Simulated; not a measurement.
# CuO (P6_3/mmc): further runs

One crystal, CuO, is run at these levels: LDA, LDA+U; tasks: projected density of states.

Program: an electronic-structure code. These are calculated values, not measurements. Logs are shortened: lines on timing, memory, paths and dates and some standing lists are left out, and cuts for length are marked.

### 1 The structure

The structure is hexagonal, space group P6_3/mmc (No. 194). The conventional cell has a = 3.180 Å, b = 3.180 Å, c = 4.431 Å, α = 90.00°, β = 90.00°, γ = 120.00°. Cu (site symmetry -3m) has 6 O at 2.14 Å and 2 Cu at 2.22 Å as nearest neighbours. Around O (site symmetry -6m2) lie 6 Cu at 2.14 Å.

Measurements of this composition are mostly on another form, of space group No. 15.

### 2 Projected density of states, LDA

File input.yaml:

```yaml
crystal:
  lattice:
    - [3.1795331, 0.0, 0.0]
    - [-1.58976655, 2.75355644, 0.0]
    - [0.0, 0.0, 4.43149073]
  atoms:
    - { symbol: Cu, position: [0.0, 0.0, 0.0] }
    - { symbol: Cu, position: [0.0, 0.0, 0.5] }
    - { symbol: O, position: [0.3333333333, 0.6666666667, 0.25] }
    - { symbol: O, position: [0.6666666667, 0.3333333333, 0.75] }
hamiltonian:
  xc: lda
  pseudopotentials: { kind: paw }
kpoints:
  mp_grid: { grid: [10, 10, 6] }
scf:
  occupations: { method: fermi_dirac, width: 0.05 }
  n_extra_bands: 10
output:
  forces: true
  stress: true
  eigenvalues: true
  dos: { projected: true, de: 0.05, nscf_kmesh: { grid: [15, 15, 9] } }
  write_density: true
  write_potential: true
  elf: true
  volumetric_format: npy
```

Potentials or basis: built-in PAW.

Command:

```console
$ dft run input.yaml --threads 2 --pin off --max-ram 5632MiB --backend cpu --events-out ev --progress --plain --runs-dir out
```

Log:

```text
Warning: RAYON_NUM_THREADS=2 ignored (pool sized by the plan → 2); use --threads N
scf.n_extra_bands = 10 over 25 filled bands (N_el = 50.0): the run solves 35 bands
Engine: dft, x86_64-unknown-linux-gnu
Pseudopotentials: kind: paw
Pseudopotential: Cu, paw, valence charge 19, recommended cutoff 420 eV (normal), Cu.paw
Pseudopotential: O, paw, valence charge 6, recommended cutoff 420 eV (normal), O.paw
Functional definition: SPW92
  exchange = slater_x
  correlation = pw_c
Crystal: 4 atoms, lattice volume = 38.798 Å³
Basis set: ecut = 420 eV, 759 PW (Γ)
Bands: 35, of which v1, the nominal top of the filled ones, is band 25 counted from 1 (24 counted from 0)
Symmetry: 24 space group operations
Space group: P63/mmc (ITA 194), of the structure as read, at distance tolerance 3.4e-5 Å
k-points: 56 of 600
Non-local potential: Cu, projectors of the file, l = 0: 3, l = 1: 2, l = 2: 3, l = 3: 1
Non-local potential: O, projectors of the file, l = 0: 2, l = 1: 2, l = 2: 1
PAW form: soft (Blöchl's): semilocal exchange-correlation on the pseudo side does not see the compensation charge
PAW frozen core: Cu, regenerated for the run's functional, and the local potential with it (the file was generated under x = pbe(κ = 0.804, μ = 0.2195149727645171), c = pbe(β = 0.06672455060314922))
PAW frozen core: O, regenerated for the run's functional, and the local potential with it (the file was generated under x = pbe(κ = 0.804, μ = 0.2195149727645171), c = pbe(β = 0.06672455060314922))
PAW one-centre angular grid: Cu, 590 points (default); XC on 64 Gauss nodes
PAW one-centre angular grid: O, 110 points (default); XC on 64 Gauss nodes
Initial density: superposition of atomic densities (neutral atoms: chi_scale 0, normalization atom), corrected by the library's trained network
Initial wavefunctions: pseudopotential atomic-orbital guess
Functional: x = slater, c = lda
SCF iter   1: F=—  HF=-14217.797091 eV  |F-HF|=—  |Δ(HF+E_count)|=         —  Δρ=2.48e-2  dr2=2.13e-1  ethr=1.77e-3  ⟨swp⟩=5.6  Hψ=7447  notcnv=0  defer=22
preconditioner: auto → LDOS  [metal: Δε(μ)=0.022 eV  Ē_g=15.396 eV  σ=0.050 eV  W_gap=0.11  n_scr=22 (ndim 8)  ℏωp=34.8 eV  f_vac=0.034  D(μ)=2.98/eV (n_scr^D=34)  β→1.0]
SCF iter   2: F=—  HF=-14217.834624 eV  |F-HF|=—  |Δ(HF+E_count)|=   3.75e-2  Δρ=3.71e-2  dr2=2.69e-1  ethr=4.25e-4  ⟨swp⟩=2.1  Hψ=4144  notcnv=0  defer=84
SCF iter   3: F=—  HF=-14217.749809 eV  |F-HF|=—  |Δ(HF+E_count)|=   8.48e-2  Δρ=1.37e-2  dr2=4.75e-2  ethr=4.25e-4  ⟨swp⟩=2.0  Hψ=3099  notcnv=0  defer=84
SCF iter   4: F=—  HF=-14217.740779 eV  |F-HF|=—  |Δ(HF+E_count)|=   9.03e-3  Δρ=5.27e-3  dr2=7.74e-3  ethr=9.50e-5  ⟨swp⟩=2.2  Hψ=2847  notcnv=0  defer=84
SCF iter   5: F=—  HF=-14217.739427 eV  |F-HF|=—  |Δ(HF+E_count)|=   1.35e-3  Δρ=5.23e-4  dr2=5.27e-5  ethr=1.55e-5  ⟨swp⟩=1.8  Hψ=2354  notcnv=0  defer=84
SCF iter   6: F=—  HF=-14217.739421 eV  |F-HF|=—  |Δ(HF+E_count)|=   6.56e-6  Δρ=4.39e-5  dr2=3.20e-7  ethr=1.05e-7  ⟨swp⟩=2.3  Hψ=2638  notcnv=0  defer=84
SCF iter   7: F=-14217.739421 eV  HF=-14217.739421 eV  |F-HF|=1.31e-8  |Δ(HF+E_count)|=   1.29e-7  Δρ=6.40e-6  dr2=8.69e-9  ethr=2.00e-10  ⟨swp⟩=11.5  Hψ=13122  notcnv=0
SCF 1 converged in 7 iterations: F = -14217.739421 eV  dr2 = 8.69e-9
NSCF: frozen V_eff on 135 k-points
SCF converged after 7 iterations
Free energy (F): -14217.739421 eV
Harris-Foulkes:  -14217.739421 eV  (|F-HF|=1.31e-8)
Internal energy: -14217.711792 eV  (E = F + TS)
E sigma→0 (E₀):  -14217.725607 eV
Entropy (-TS):   -0.027629 eV (-6.907 meV/atom)
Fermi energy:    12.083255 eV
--- Per-component energies (eV) ---
  E_band       = -834.466967
  E_kinetic    = 939.117669
  E_local      = -9618.847433  (includes V_loc(G=0)·N_el)
  E_nonlocal   = 896.109039
  E_hartree    = 4171.098927
  E_xc         = -319.649817
  E_vxc        = -412.904676  (∫ρ·V_xc dr)
  E_paw        = -3481.819727  (= ΣΔE_a)
  E_vpaw       = -980.138890  (= ΣTr[D̂ρ^β])
  E_aug_tail   = 0.004975  (compensation charges beyond the density's cutoff)
  E_ewald      = -6804.818589
  E_core_change = 1.093163  (= ΣΔE_core)
  E_smearing   = -0.027629  (= −TS)
  E_closure    = 0.000000  (closes the sum)
  Σ components = -14217.739421   (vs F -14217.739421, Δ=0.00e0)
--- Forces (eV/Å), atoms counted from 1 ---
  atom   1  Cu     0.00000000     0.00000000     0.00000000
  atom   2  Cu     0.00000000     0.00000000     0.00000000
  atom   3  O      0.00000000    -0.00000000     0.00000000
  atom   4  O     -0.00000000     0.00000000     0.00000000
  max |Σ_I F_I| component: 3.37e-29 eV/Å
--- Stress (GPa, compression-positive) ---
      -24.406753      -0.000000      -0.000000
       -0.000000     -24.406753      -0.000000
       -0.000000      -0.000000      19.088387
  P = ⅓ Tr σ = -9.9084 GPa (-99.084 kbar)
--- Band table (eV; the first three rows and the last of 56) ---
  k-point 0: bands = ["-99.3657", "-99.3318", "-57.4078", "-57.1435", "-57.1435", "-57.1302", "-57.1160", "-57.1160", "-6.8976", "-5.2375", "5.4492", "6.6783", "6.6783", "7.7712", "9.1358", "9.1358", "9.5670", "9.5670", "9.8390", "9.8390", "10.5037", "10.6310", "10.6310", "11.9811", "12.6860", "12.6860", "13.4418", "16.9999", "23.2834", "24.0822", "24.0822", "29.4162", "29.9946", "30.4682", "30.4682"]
  k-point 1: bands = ["-99.3634", "-99.3341", "-57.3894", "-57.1489", "-57.1416", "-57.1416", "-57.1178", "-57.1178", "-6.8029", "-5.3709", "5.6909", "6.7828", "6.7828", "7.9315", "8.9398", "8.9398", "9.2136", "9.2136", "9.9423", "10.1903", "10.1903", "10.7981", "10.7981", "11.6044", "12.6017", "12.6017", "14.0435", "17.0310", "23.4714", "24.2640", "24.2640", "28.6380", "28.6380", "29.6961", "29.8911"]
  k-point 2: bands = ["-99.3572", "-99.3403", "-57.3389", "-57.2001", "-57.1366", "-57.1366", "-57.1229", "-57.1229", "-6.5347", "-5.7142", "6.3573", "7.0890", "7.0890", "8.0897", "8.2124", "8.2124", "9.2268", "9.4309", "9.4309", "10.0498", "10.0498", "10.7202", "11.3739", "11.3739", "12.3483", "12.3483", "15.1525", "16.8445", "24.2742", "24.8114", "24.8114", "27.0107", "27.0107", "28.2682", "30.2453"]
  k-point 55: bands = ["-99.3484", "-99.3484", "-57.2689", "-57.2689", "-57.1340", "-57.1340", "-57.1330", "-57.1330", "-5.5298", "-5.5298", "5.9198", "5.9198", "6.6997", "6.6997", "7.8854", "7.8854", "9.6393", "9.6393", "9.8863", "9.8863", "10.2707", "10.2707", "10.6193", "10.6193", "12.5104", "12.5104", "19.0164", "19.0164", "21.8546", "21.8546", "23.1318", "23.1318", "28.8251", "28.8251", "31.7956"]
```

It took 6.7 s on 2 threads of Intel Xeon Platinum 8375C at 2.90GHz (Ice Lake), shared host; peak memory 0.42 GiB.

What came out:

```yaml
Free_energy: -14217.7394 eV
Pressure: -9.9 GPa
Band_gap_on_the_k_mesh: none (metal or under the smearing width)
Density_of_states_at_the_Fermi_level: 3.70 states/eV per cell
```

Stress tensor (GPa, compression positive):
```
-24.41   0.00   0.00
  0.00 -24.41   0.00
  0.00   0.00  19.09
```

States per cell in windows of 0.5 eV (zero at the Fermi level; states under -8 eV left out):
```
from (eV)  total  Cu 3d  O 2p  Cu 4s  O 2s
     -8.0   0.00   0.00  0.00   0.00  0.00
     -7.5   0.13   0.03  0.07   0.03  0.00
     -7.0   0.78   0.14  0.46   0.16  0.01
     -6.5   1.43   0.27  0.95   0.19  0.02
     -6.0   1.27   0.33  0.81   0.09  0.01
     -5.5   1.76   0.70  0.98   0.05  0.01
     -5.0   2.04   0.76  1.19   0.05  0.01
     -4.5   3.04   1.26  1.71   0.02  0.01
     -4.0   1.77   0.97  0.77   0.01  0.00
     -3.5   0.91   0.68  0.22   0.00  0.00
     -3.0   0.99   0.85  0.12   0.01  0.00
     -2.5   4.17   3.78  0.31   0.04  0.02
     -2.0   4.71   4.20  0.41   0.03  0.05
     -1.5   3.14   2.52  0.49   0.04  0.06
     -1.0   1.95   1.28  0.59   0.02  0.03
     -0.5   1.82   1.00  0.77   0.01  0.02
      0.0   2.06   0.99  1.05   0.01  0.01
      0.5   0.03   0.02  0.02   0.00  0.00
      1.0   0.00   0.00  0.00   0.00  0.00
      1.5   0.01   0.00  0.00   0.01  0.00
      2.0   0.03   0.00  0.00   0.01  0.01
      2.5   0.05   0.00  0.01   0.02  0.01
      3.0   0.07   0.00  0.02   0.04  0.02
      3.5   0.11   0.00  0.03   0.06  0.02
      4.0   0.15   0.00  0.04   0.08  0.02
      4.5   0.24   0.01  0.06   0.13  0.03
      5.0   0.40   0.01  0.09   0.22  0.03
      5.5   0.70   0.01  0.13   0.40  0.03
      6.0   0.80   0.01  0.15   0.46  0.02
      6.5   0.77   0.01  0.15   0.44  0.01
      7.0   0.40   0.00  0.05   0.17  0.00
      7.5   0.17   0.00  0.01   0.06  0.00
```

Caveat: the pressure holds a Pulay correction of +1.0 GPa for the finite cutoff; the run has no spin polarisation; semilocal functionals often make such compounds metallic where correlation or magnetic order opens a gap, which also shifts bond lengths; the PAW data sets come from PBE, with cores solved anew for the run's functional, which leaves a small shift of forces and pressure; the density of states is complete only up to the lowest level of the last band computed. With open d or f shells a metallic result of LDA can be an artefact of self-interaction; +U or a hybrid may open a gap.

### 3 Projected density of states, LDA+U

input.yaml, as its differences from that of step 2:

```diff
@@ -13,2 +13,3 @@
   pseudopotentials: { kind: paw }
+  hubbard: { sites: [{ species: Cu, l: d, u_eff: 1.0 }] }
 kpoints:
@@ -23,5 +24 @@
   dos: { projected: true, de: 0.05, nscf_kmesh: { grid: [15, 15, 9] } }
-  write_density: true
-  write_potential: true
-  elf: true
-  volumetric_format: npy
```

Potentials or basis: built-in PAW.

Command:

```console
$ dft run input.yaml --threads 2 --pin off --max-ram 5632MiB --backend cpu --events-out ev --progress --plain --runs-dir out
```

Log:

```text
Warning: RAYON_NUM_THREADS=2 ignored (pool sized by the plan → 2); use --threads N
Cu: projections on atomic orbitals take those of the free atom [Ne] 3s2 3p6 3d10 4s1, of charge +0.00 (hamiltonian.pseudopotentials.projection_atoms); the dataset's partial waves leave at most 2.0e-6 of an orbital's norm unspanned inside its sphere
O: projections on atomic orbitals take those of the free atom [He] 2s2 2p4, of charge +0.00 (hamiltonian.pseudopotentials.projection_atoms); the dataset's partial waves leave at most 1.9e-8 of an orbital's norm unspanned inside its sphere
scf.n_extra_bands = 10 over 25 filled bands (N_el = 50.0): the run solves 35 bands
Engine: dft, x86_64-unknown-linux-gnu
Pseudopotentials: kind: paw
Pseudopotential: Cu, paw, valence charge 19, recommended cutoff 420 eV (normal), Cu.paw
Pseudopotential: O, paw, valence charge 6, recommended cutoff 420 eV (normal), O.paw
Functional definition: SPW92
  exchange = slater_x
  correlation = pw_c
Crystal: 4 atoms, lattice volume = 38.798 Å³
Basis set: ecut = 420 eV, 759 PW (Γ)
Bands: 35, of which v1, the nominal top of the filled ones, is band 25 counted from 1 (24 counted from 0)
Symmetry: 24 space group operations
Space group: P63/mmc (ITA 194), of the structure as read, at distance tolerance 3.4e-5 Å
k-points: 56 of 600
Non-local potential: Cu, projectors of the file, l = 0: 3, l = 1: 2, l = 2: 3, l = 3: 1
Non-local potential: O, projectors of the file, l = 0: 2, l = 1: 2, l = 2: 1
PAW form: soft (Blöchl's): semilocal exchange-correlation on the pseudo side does not see the compensation charge
PAW frozen core: Cu, regenerated for the run's functional, and the local potential with it (the file was generated under x = pbe(κ = 0.804, μ = 0.2195149727645171), c = pbe(β = 0.06672455060314922))
PAW frozen core: O, regenerated for the run's functional, and the local potential with it (the file was generated under x = pbe(κ = 0.804, μ = 0.2195149727645171), c = pbe(β = 0.06672455060314922))
PAW one-centre angular grid: Cu, 590 points (default); XC on 64 Gauss nodes
PAW one-centre angular grid: O, 110 points (default); XC on 64 Gauss nodes
Initial density: superposition of atomic densities (chi_scale 0.1, normalization cell, long waves of neutral atoms under a Hubbard term (reshape's long-wave potential 0.00 eV rms, cloud 1.98 Å wide))
Initial wavefunctions: pseudopotential atomic-orbital guess
Functional: x = slater, c = lda
SCF iter   1: F=—  HF=-14217.508841 eV  |F-HF|=—  |Δ(HF+E_count)|=         —  Δρ=9.40e-2  dr2=2.66e0  ethr=3.10e-3  ⟨swp⟩=5.2  Hψ=7299  notcnv=0  defer=14
preconditioner: auto → Kerker (q_TF=auto, 2.846 Å⁻¹)  [metal: Δε(μ)=0.008 eV  Ē_g=15.897 eV  σ=0.050 eV  W_gap=0.04  n_scr=22 (ndim 8)  ℏωp=34.8 eV  f_vac=0.006  D(μ)=2.76/eV (n_scr^D=22)]
[... 17 lines left out ...]
Entropy (-TS):   -0.026259 eV (-6.565 meV/atom)
Fermi energy:    11.927473 eV
--- Per-component energies (eV) ---
  E_band       = -839.431575
  E_kinetic    = 939.511297
  E_local      = -9625.044483  (includes V_loc(G=0)·N_el)
  E_nonlocal   = 898.448654
  E_hartree    = 4176.490877
  E_xc         = -319.482376
  E_vxc        = -412.685287  (∫ρ·V_xc dr)
  E_hubbard    = 0.451729  (on-site DFT+U / exact-exchange correction)
  E_vhub       = -8.594325  (the Hubbard potential's part of the band-sum identity)
  E_paw        = -3483.906068  (= ΣΔE_a)
  E_vpaw       = -984.052841  (= ΣTr[D̂ρ^β])
  E_aug_tail   = 0.004968  (compensation charges beyond the density's cutoff)
  E_ewald      = -6804.818589
  E_core_change = 1.093163  (= ΣΔE_core)
  E_smearing   = -0.026259  (= −TS)
  E_closure    = 0.000000  (closes the sum)
  Σ components = -14217.277086   (vs F -14217.277086, Δ=0.00e0)
--- Forces (eV/Å), atoms counted from 1 ---
  atom   1  Cu    -0.00000000     0.00000000    -0.00000000
  atom   2  Cu     0.00000000     0.00000000     0.00000000
  atom   3  O      0.00000000    -0.00000000     0.00000000
  atom   4  O     -0.00000000     0.00000000     0.00000000
  max |Σ_I F_I| component: 3.70e-17 eV/Å
--- Stress (GPa, compression-positive) ---
      -23.868463      -0.000000      -0.000000
       -0.000000     -23.868463      -0.000000
       -0.000000      -0.000000      19.163391
  P = ⅓ Tr σ = -9.5245 GPa (-95.245 kbar)
--- Band table (eV; the first three rows and the last of 56) ---
  k-point 0: bands = ["-99.2259", "-99.1928", "-57.2697", "-57.0083", "-57.0083", "-56.9912", "-56.9807", "-56.9807", "-6.9496", "-5.2991", "5.3346", "6.4921", "6.4921", "7.4139", "8.7562", "8.7562", "9.5084", "9.5084", "9.5159", "9.5159", "10.3077", "10.3077", "10.4385", "11.7017", "12.5368", "12.5368", "13.4253", "17.0081", "23.2705", "24.0930", "24.0930", "29.4260", "30.0218", "30.4932", "30.4932"]
  k-point 1: bands = ["-99.2235", "-99.1948", "-57.2513", "-57.0100", "-57.0065", "-57.0065", "-56.9826", "-56.9826", "-6.8553", "-5.4317", "5.5746", "6.5975", "6.5975", "7.5736", "8.7778", "8.7778", "8.8339", "8.8339", "9.8601", "9.8601", "9.8863", "10.5844", "10.5844", "11.3264", "12.4521", "12.4521", "14.0205", "17.0332", "23.4622", "24.2764", "24.2764", "28.6593", "28.6593", "29.7064", "29.9175"]
  k-point 2: bands = ["-99.2172", "-99.2006", "-57.2008", "-57.0615", "-57.0015", "-57.0015", "-56.9877", "-56.9877", "-6.5887", "-5.7731", "6.2343", "6.9068", "6.9068", "7.7922", "8.0416", "8.0416", "9.0510", "9.0510", "9.1195", "9.6760", "9.6760", "10.4483", "11.2100", "11.2100", "12.1970", "12.1970", "15.1262", "16.8328", "24.2724", "24.8273", "24.8273", "27.0320", "27.0320", "28.2778", "30.2576"]
  k-point 55: bands = ["-99.2083", "-99.2083", "-57.1307", "-57.1307", "-56.9990", "-56.9990", "-56.9979", "-56.9979", "-5.6102", "-5.6102", "5.7986", "5.7986", "6.6232", "6.6232", "7.7070", "7.7070", "9.2921", "9.2921", "9.5257", "9.5257", "10.0016", "10.0016", "10.3402", "10.3402", "12.3666", "12.3666", "19.0111", "19.0111", "21.8491", "21.8491", "23.1099", "23.1099", "28.8537", "28.8537", "31.8055"]
Occupation matrices written to <dir>
```

Run time: 7.8 s. Hardware: 2 threads of Intel Xeon Platinum 8375C at 2.90GHz (Ice Lake), shared host; peak memory 0.46 GiB.

What came out:

| Item | Value |
| --- | --- |
| Free energy | -14217.2771 eV |
| Pressure | -9.5 GPa |
| Band gap on the k mesh | none (metal or under the smearing width) |
| Density of states at the Fermi level | 3.62 states/eV per cell |

Levels at points of the mesh, in eV from the Fermi level:
```csv
k point,band 23,band 24,band 25,band 26,band 27,band 28
"(0.00, 0.00, 0.00)",-1.49,-0.23,0.61,0.61,1.50,5.08
"(0.00, 0.00, -0.50)",-0.15,-0.15,-0.15,-0.15,4.23,4.23
"(0.00, -0.50, 0.00)",-1.65,-1.42,0.35,0.50,6.67,6.77
"(0.00, -0.50, -0.50)",-0.57,-0.57,-0.55,-0.55,5.90,5.90
```

States per cell in windows of 0.5 eV (zero at the Fermi level; states under -8 eV left out):
```
from (eV)  total  Cu 3d  O 2p  Cu 4s  O 2s
     -8.0   0.00   0.00  0.00   0.00  0.00
     -7.5   0.18   0.04  0.09   0.04  0.00
     -7.0   0.80   0.16  0.47   0.16  0.01
     -6.5   1.53   0.33  0.99   0.18  0.02
     -6.0   1.30   0.41  0.78   0.08  0.01
     -5.5   1.98   0.86  1.04   0.05  0.01
     -5.0   2.01   0.85  1.09   0.04  0.01
     -4.5   3.86   1.87  1.90   0.02  0.01
     -4.0   1.00   0.61  0.37   0.00  0.00
     -3.5   0.97   0.77  0.18   0.00  0.00
     -3.0   1.56   1.43  0.11   0.01  0.01
     -2.5   5.53   4.97  0.46   0.05  0.03
     -2.0   3.73   3.15  0.48   0.03  0.05
     -1.5   2.31   1.61  0.58   0.04  0.06
     -1.0   1.76   1.05  0.64   0.02  0.03
     -0.5   1.72   0.86  0.82   0.01  0.01
      0.0   1.75   0.79  0.94   0.01  0.00
      0.5   0.00   0.00  0.00   0.00  0.00
      1.0   0.00   0.00  0.00   0.00  0.00
      1.5   0.01   0.00  0.00   0.01  0.00
      2.0   0.03   0.00  0.00   0.01  0.01
      2.5   0.05   0.00  0.01   0.02  0.01
      3.0   0.07   0.00  0.02   0.04  0.02
      3.5   0.11   0.00  0.03   0.05  0.02
      4.0   0.15   0.00  0.04   0.08  0.02
      4.5   0.23   0.01  0.06   0.13  0.03
      5.0   0.38   0.01  0.08   0.21  0.03
      5.5   0.65   0.01  0.12   0.37  0.03
      6.0   0.80   0.01  0.15   0.46  0.02
      6.5   0.77   0.01  0.15   0.44  0.01
      7.0   0.45   0.00  0.06   0.20  0.00
      7.5   0.19   0.00  0.01   0.06  0.00
```

Eigenvalues of the final occupation matrices:
```csv
site,spin,trace,eigenvalues
site 1,1,4.75,0.89 0.89 0.98 0.99 0.99
site 2,1,4.75,0.89 0.89 0.98 0.99 0.99
```

Caveat: the pressure holds a Pulay correction of +1.0 GPa for the finite cutoff; the run has no spin polarisation; U without spin polarisation on a metal has little footing; the PAW data sets come from PBE, with cores solved anew for the run's functional, which leaves a small shift of forces and pressure; the density of states is complete only up to the lowest level of the last band computed.

(Part 1 of 2 ends here.)
